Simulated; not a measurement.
This log comes from an electronic-structure code, run on an ordered 4-atom cell of InGaN₂ on the zincblende lattice (R3m). The geometry is the r2SCAN minimum.

Structure:
```
Ga In N
1.0
     1.67714    0.96830    5.52353
    -1.67714    0.96830    5.52353
     0.00000   -1.93660    5.52353
Ga In N
1 1 2
Cartesian
  1.6771 0.9683 5.5064
  0.0000 0.0000 8.2765
  0.0000 0.0000 6.1048
  0.0000 0.0000 14.6343
```

Abridged output:
```
Crystal: 4 atoms, lattice volume = 53.820 Å³
Basis set: ecut = 500 eV, 1371 PW (Γ)
Bands: 22, of which v1, the nominal top of the filled ones, is band 18 counted from 1 (17 counted from 0)
Symmetry: 6 space group operations
Space group: R3m (ITA 160)
k-points: 32 of 216 (time reversal used)
SCF converged after 8 iterations
Free energy (F): -10172.843859 eV
Fermi energy:    9.483994 eV
--- Per-component energies (eV) ---
  E_band       = -29.409652
  E_kinetic    = 620.385238
  E_local      = -3256.301576
  E_nonlocal   = 891.905385
  E_hartree    = 1408.893832
  E_xc         = -380.752266
  E_vxc        = -332.555685
  E_paw        = -6454.266225
  E_vpaw       = -790.492934
  E_vtau       = 19.864505
  E_ewald      = -3002.961598
  E_core_change = 0.253347
--- Band table (eV; the first three rows and the last of 32) ---
  k-point 0: bands = […, 2.7896, 8.2831, 8.2831, 9.2099, 9.4840, 9.4840, 10.0118, 13.6047, 17.3054, 19.2515]
  k-point 1: bands = […, 3.1722, 6.7429, 7.6635, 7.9835, 8.9874, 9.0964, 11.7680, 14.7977, 16.7698, 18.3498]
  k-point 2: bands = […, 3.7982, 5.0948, 5.6685, 7.4691, 7.9777, 8.3480, 13.4384, 15.1219, 16.5133, 17.4946]
  k-point 31: bands = […, 5.3258, 5.7833, 8.4958, 8.4958, 9.2154, 9.2154, 12.3210, 12.9660, 16.8233, 19.0756]
--- G₀W₀: contour deformation, 8 samples at zero and on the imaginary axis and 2 off it, 216 q-points, 295 empty bands' worth ---
    ik  band        ε_KS         Σx   Σc(E_QP)       V_xc       Z   E_QP_lin       E_QP  E_QP is
     0    17      9.4840   -23.0106     2.7838   -19.9458  0.7072     9.1921     9.2029  root
     0    18      9.4840   -23.0106     2.7838   -19.9458  0.7072     9.1921     9.2029  root
     0    19     10.0118   -11.5147    -3.2122   -14.8863  0.7458    10.1739    10.1712  root
     0    20     13.6047    -9.6061    -4.5393   -14.3742  0.7445    13.8403    13.8336  root
     1    17      8.9874   -22.6268     2.7262   -19.5951  0.7074     8.6685     8.6820  root
     1    18      9.0964   -22.6684     2.9101   -19.4437  0.7054     8.7670     8.7818  root
     1    19     11.7680   -12.3819    -3.3434   -15.9714  0.7308    12.0218    12.0141  root
     1    20     14.7977    -9.9191    -4.8125   -15.0276  0.7303    15.1068    15.0937  root
     3    17      7.2519   -21.1331     3.2513   -17.4970  0.6943     6.8402     6.8671  root
     3    18      7.9759   -21.6032     3.2569   -17.9686  0.6967     7.5726     7.5982  root
     3    19     14.0939    -8.7654    -4.4645   -13.4078  0.7353    14.2758    14.2718  root
     3    20     14.9065    -8.7223    -4.5303   -13.3337  0.7332    14.9882    14.9876  root
     4    17      9.0616   -22.6841     2.7375   -19.6464  0.7076     8.7485     8.7613  root
     4    18      9.2448   -22.8329     2.8610   -19.6704  0.7063     8.9302     8.9432  root
     4    19     11.7264   -12.0000    -3.4667   -15.7113  0.7331    11.9785    11.9709  root
     4    20     14.6531    -9.8189    -4.7430   -14.8385  0.7305    14.9408    14.9297  root
     9    17      8.5876   -22.2201     2.9194   -18.9711  0.7044     8.2411     8.2580  root
     9    18      8.7940   -22.4472     2.9959   -19.1199  0.7040     8.4456     8.4626  root
     9    19     12.8478   -10.0717    -4.2249   -14.5228  0.7392    13.0804    13.0740  root
     9    20     14.1213    -8.4891    -4.3504   -12.9145  0.7461    14.1967    14.1962  root
    12    17      8.3926   -21.9637     2.9851   -18.6442  0.7025     8.0408     8.0583  root
    12    18      8.5817   -22.2371     3.0502   -18.8454  0.7031     8.2216     8.2402  root
    12    19     12.6947    -8.4133    -4.0274   -12.4508  0.7553    12.7048    12.7048  root
    12    20     13.5194    -9.3000    -4.4275   -13.8932  0.7506    13.6881    13.6850  root
    13    17      9.4261   -22.9515     2.8132   -19.8516  0.7068     9.1279     9.1393  root
    13    18      9.4261   -22.9515     2.8132   -19.8516  0.7068     9.1279     9.1393  root
    13    19     10.8068   -12.9236    -2.9036   -16.0057  0.7337    10.9888    10.9852  root
    13    20     13.5266    -9.7250    -4.5232   -14.4881  0.7420    13.7739    13.7664  root
    18    17      8.5613   -22.0177     2.9073   -18.7654  0.7033     8.1969     8.2162  root
    18    18      9.2544   -22.8533     2.8701   -19.6835  0.7063     8.9418     8.9546  root
    18    19     12.2747   -11.6681    -3.7878   -15.7364  0.7278    12.5662    12.5552  root
    18    20     14.3144   -10.0976    -4.6339   -15.0156  0.7270    14.6102    14.5985  root
    22    17      8.0221   -21.5053     3.0180   -18.1232  0.6994     7.6351     7.6580  root
    22    18      8.7755   -22.4290     3.0059   -19.0917  0.7039     8.4271     8.4441  root
    22    19     12.9464    -9.5577    -4.1708   -13.8992  0.7401    13.1204    13.1171  root
    22    20     14.0896    -9.1587    -4.4481   -13.7682  0.7420    14.2539    14.2510  root
  […]
```

The points are ik 0 = (0, 0, 0) (Γ), ik 1 = (0, 0, 1/6), ik 3 = (0, 0, -1/2), ik 4 = (0, 1/6, 1/6), ik 9 = (0, 1/3, 1/3), ik 12 = (0, -1/2, -1/2), ik 13 = (1/6, 1/6, 1/6), ik 18 = (1/6, 1/3, 1/3), ik 22 = (1/6, -1/2, -1/2), ik 26 = (1/3, 1/3, 1/3), ik 29 = (1/3, -1/2, -1/2), ik 31 = (-1/2, -1/2, -1/2); band 18 is the last filled one.

**Question.** Write the input file that gave this output.

**Answer.**
```yaml
crystal:
  # lattice and atoms as above
kpoints:
  mp_grid: { grid: [6, 6, 6] }
hamiltonian:
  xc: r2scan
scf:
  occupations: { method: fixed }
gw:
  n_empty_bands: 295
  ecut_chi: 180
  qp_bands: [v2, c2]
  qp_kpoints: band_edges
  screening: { model: contour_deformation }
```
The term E_vtau belongs to a meta-GGA, which reads the kinetic-energy density. There is no exchange loop, so no exact exchange. The quasiparticle table needs the gw block. The lines shown narrow the functional down without fixing it; this is the one that was run. Not every key shows in the log; this is the file that was used.

Wall time 48 s on 1 × NVIDIA H100 80GB HBM3 with 2 threads of AMD EPYC 7R13 Processor (Zen 3) (shared host), load about 3.8 per core; peak host memory 2.5 GiB.

Values at 0 K without nuclear motion; spin polarisation is off, and the phase may be a hypothetical one.

No spin-orbit coupling is included; it can move band edges with weight on the heavy atoms by tenths of an eV.

For so narrow a gap this mesh doesn't settle the screening, and the bands and cutoff are finite.
